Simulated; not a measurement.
An input:

```yaml
crystal:
  lattice:
    - [2.4580591709, 0.0, 0.0]
    - [0.0, 2.4580591709, 0.0]
    - [0.0, 0.0, 2.4580591709]
  atoms:
    - { symbol: Rh, position: [0.0, 0.0, 0.0] }
hamiltonian:
  xc: revpbe
  pseudopotentials:
    kind: paw
    paw:
      Rh: "pseudopotentials/Rh.paw"
basis:
  ecutwfc: 420
  fft_grid_basis: typed
kpoints:
  mp_grid: { grid: [13, 13, 13], shift: [0, 0, 0] }
magnetization:
  spin_polarized: false
scf:
  occupations: { method: fermi_dirac, width: 0.1 }
relax:
  max_steps: 60
  f_tol: 0.01
  cell: {}
```

Output

```
Engine: dft, aarch64-unknown-linux-gnu
Pseudopotentials: kind: paw
Pseudopotential: Rh, paw, valence charge 17, recommended cutoff 420 eV (normal) 
Functional definition: revPBE
  parameter kappa = 1.245
  parameter beta = 0.06672455060314922
  exchange = pbe_x(kappa = kappa, mu = beta*pi^2/3)
  correlation = pbe_c(beta = beta)
Crystal: 1 atoms, lattice volume = 14.852 Å³
Basis set: ecut = 420 eV, 257 PW (Γ), exchange–correlation on 36×36×36 points (8 copies of the dense FFT grid, shifted against one another)
Bands: 13, of which v1, the nominal top of the filled ones, is band 9 counted from 1 (8 counted from 0)
Symmetry: 48 space group operations
Space group: Pm-3m (ITA 221), of the structure as read, at distance tolerance 2.5e-5 Å
k-points: 84 of 2197
Non-local potential: Rh, projectors of the file, l = 0: 3, l = 1: 2, l = 2: 2, l = 3: 1
PAW form: soft (Blöchl's): semilocal exchange-correlation on the pseudo side does not see the compensation charge
PAW frozen core: Rh, regenerated for the run's functional, and the local potential with it (the file was generated under x = pbe(κ = 0.804, μ = 0.2195149727645171), c = pbe(β = 0.06672455060314922))
PAW one-centre angular grid: Rh, 590 points (default); XC on 64 Gauss nodes
Initial density: superposition of atomic densities (neutral atoms: chi_scale 0, normalization atom), corrected by the library's trained network
Initial wavefunctions: pseudopotential atomic-orbital guess
Functional: x = revpbe(κ = 1.245, μ = 0.2195149727645171), c = pbe(β = 0.06672455060314922)
SCF iter   1: F=—  HF=-6407.352125 eV  |F-HF|=—  |Δ(HF+E_count)|=         —  Δρ=8.23e-3  dr2=6.70e-3  ethr=1.77e-3  ⟨swp⟩=4.9  Hψ=5986  notcnv=0
SCF iter   2: F=—  HF=-6407.351360 eV  |F-HF|=—  |Δ(HF+E_count)|=   7.65e-4  Δρ=4.14e-3  dr2=1.35e-3  ethr=3.94e-5  ⟨swp⟩=1.0  Hψ=1768  notcnv=0
SCF iter   3: F=—  HF=-6407.351167 eV  |F-HF|=—  |Δ(HF+E_count)|=   1.93e-4  Δρ=5.53e-4  dr2=2.11e-5  ethr=7.92e-6  ⟨swp⟩=2.0  Hψ=1383  notcnv=0
SCF iter   4: F=—  HF=-6407.351193 eV  |F-HF|=—  |Δ(HF+E_count)|=   2.60e-5  Δρ=1.36e-4  dr2=2.32e-6  ethr=1.24e-7  ⟨swp⟩=2.0  Hψ=1759  notcnv=0
iter 5 did not close the SCF: its close was put off for the readings that it lacked (scf_convergence_deferred on its scf_iter line)
SCF iter   5: F=-6407.351193 eV  HF=-6407.351193 eV  |F-HF|=5.79e-9  |Δ(HF+E_count)|=   2.81e-7  Δρ=1.03e-5  dr2=8.43e-9  ethr=1.36e-8  ⟨swp⟩=2.6  Hψ=1631  notcnv=0
SCF iter   6: F=-6407.351193 eV  HF=-6407.351193 eV  |F-HF|=1.26e-10  |Δ(HF+E_count)|=   7.47e-9  Δρ=1.51e-6  dr2=2.24e-10  ethr=4.96e-11  ⟨swp⟩=1.9  Hψ=3385  notcnv=0
SCF 1 converged in 6 iterations: F = -6407.351193 eV  dr2 = 2.24e-10
...
SCF 4 converged in 4 iterations: F = -6407.472011 eV  dr2 = 1.61e-9
relax step   4: F+E_penalty+E_count = -6407.47201066 eV  Δ(F+E_penalty+E_count) = -3.607e-4 eV  max|allowed force component| = 0.000e0 eV/Å  Δτ_max = 0.0000 Å  P = -0.025 GPa  Ω = 16.599 Å³  energy of the carried Pulay correction = -1.410e-3 eV  (4 SCF iters, dr2 threshold 1.00e-7 eV, accepted)
Initial wavefunctions: pseudopotential atomic-orbital guess (no wavefunctions were taken with the density)
iter 1 solved again at ethr=7.21e-8 eV; its pass at ethr=3.10e-3 eV (dr2=1.23e-5 eV) is discarded
SCF iter   1: F=—  HF=-6407.471543 eV  |F-HF|=—  |Δ(HF+E_count)|=         —  Δρ=1.44e-3  dr2=9.60e-6  ethr=7.21e-8  ⟨swp⟩=3.0  Hψ=8869  notcnv=0
SCF iter   2: F=—  HF=-6407.472782 eV  |F-HF|=—  |Δ(HF+E_count)|=   1.24e-3  Δρ=7.19e-4  dr2=2.27e-6  ethr=5.64e-8  ⟨swp⟩=1.9  Hψ=1195  notcnv=0
SCF iter   3: F=—  HF=-6407.473162 eV  |F-HF|=—  |Δ(HF+E_count)|=   3.80e-4  Δρ=6.94e-5  dr2=5.15e-7  ethr=1.34e-8  ⟨swp⟩=2.0  Hψ=1719  notcnv=0
SCF iter   4: F=—  HF=-6407.473162 eV  |F-HF|=—  |Δ(HF+E_count)|=   1.73e-7  Δρ=2.22e-5  dr2=4.55e-9  ethr=3.03e-9  ⟨swp⟩=2.2  Hψ=1492  notcnv=0
SCF iter   5: F=—  HF=-6407.473162 eV  |F-HF|=—  |Δ(HF+E_count)|=   3.55e-7  Δρ=2.29e-6  dr2=2.20e-10  ethr=2.68e-11  ⟨swp⟩=2.0  Hψ=1605  notcnv=0
SCF iter   6: F=-6407.473162 eV  HF=-6407.473162 eV  |F-HF|=0.00e0  |Δ(HF+E_count)|=   2.62e-9  Δρ=9.08e-8  dr2=2.11e-13  ethr=1.00e-12  ⟨swp⟩=3.8  Hψ=4613  notcnv=0
SCF 5 converged in 6 iterations: F = -6407.473162 eV  dr2 = 2.11e-13
relax step   5: F+E_penalty+E_count = -6407.47316239 eV  Δ(F+E_penalty+E_count) = -1.152e-3 eV  max|allowed force component| = 0.000e0 eV/Å  Δτ_max = 0.0000 Å  P = -0.049 GPa  Ω = 16.599 Å³  stress off target by 4.92e-2 GPa  SCF on the basis re-selected at this cell (its energy is not comparable with the rows above)  (6 SCF iters)
basis re-selected at this cell: Δ(F+E_penalty+E_count) = -1.152e-3 eV, ΔP = -0.024 GPa vs the last step (what re-selecting the basis moved, of the pressure what is left beyond the Pulay correction that the steps carried, after the strain that the cell walked since its last selection, with what the two solves' SCF thresholds leave and, on support functions, any second-order correction that the steps lacked; it is no measure of the basis error at this ecutwfc). This SCF's stress stands 4.92e-2 GPa from its target on what of the cell is left free (relax.cell.stress_tol is 5.00e-2 GPa) and its largest allowed force component is 0.00e0 eV/Å (relax.f_tol is 1.00e-2 eV/Å): within both
SCF converged after 6 iterations
Free energy (F): -6407.473162 eV
Harris-Foulkes:  -6407.473162 eV  (|F-HF|=0.00e0)
Internal energy: -6407.411446 eV  (E = F + TS)
E sigma→0 (E₀):  -6407.442304 eV
Entropy (-TS):   -0.061716 eV (-61.716 meV/atom)
Fermi energy:    17.660234 eV
--- Per-component energies (eV) ---
  E_band       = -156.506023
  E_kinetic    = 572.769010
  E_local      = -1879.982311  (includes V_loc(G=0)·N_el)
  E_nonlocal   = 356.706722
  E_hartree    = 671.590443
  E_xc         = -220.833350
  E_vxc        = -276.809466  (∫ρ·V_xc dr)
  E_paw        = -3593.221738  (= ΣΔE_a)
  E_vpaw       = -272.371790  (= ΣTr[D̂ρ^β])
  E_aug_tail   = 0.000935  (compensation charges beyond the density's cutoff)
  E_ewald      = -2314.366295
  E_core_change = -0.074863  (= ΣΔE_core)
  E_smearing   = -0.061716  (= −TS)
  E_closure    = 0.000000  (closes the sum)
  Σ components = -6407.473162   (vs F -6407.473162, Δ=0.00e0)
--- Forces (eV/Å), atoms counted from 1 ---
  atom   1  Rh    -0.00000000    -0.00000000     0.00000000
  max |Σ_I F_I| component: 2.47e-32 eV/Å
--- Stress (GPa, compression-positive) ---
       -0.049201       0.000000      -0.000000
        0.000000      -0.049201      -0.000000
       -0.000000      -0.000000      -0.049201
  P = ⅓ Tr σ = -0.0492 GPa (-0.492 kbar)
--- Relaxed structure (4 steps of the walk, 4 accepted, 1 SCFs on fresh bases) ---
  F+E_penalty+E_count = -6407.47316239 eV   max|allowed force component| = 0.000e0 eV/Å   (the final SCF, on the basis selected at the relaxed cell)
  cell:  # Å, volume = 16.5988 Å³
    - [2.550894064917885, 2.5679065925163143e-34, -5.135813185032629e-34]
    - [2.5679065925163143e-34, 2.550894064917885, 5.135813185032629e-34]
    - [-5.135813185032629e-34, 5.135813185032629e-34, 2.550894064917885]
  atoms:
    - { symbol: Rh, position: [0.0, 0.0, 0.0] }
```

The revPBE relaxation behind this needed 2.3 s of wall time on 2 threads (processor not recorded). The program was a development build.
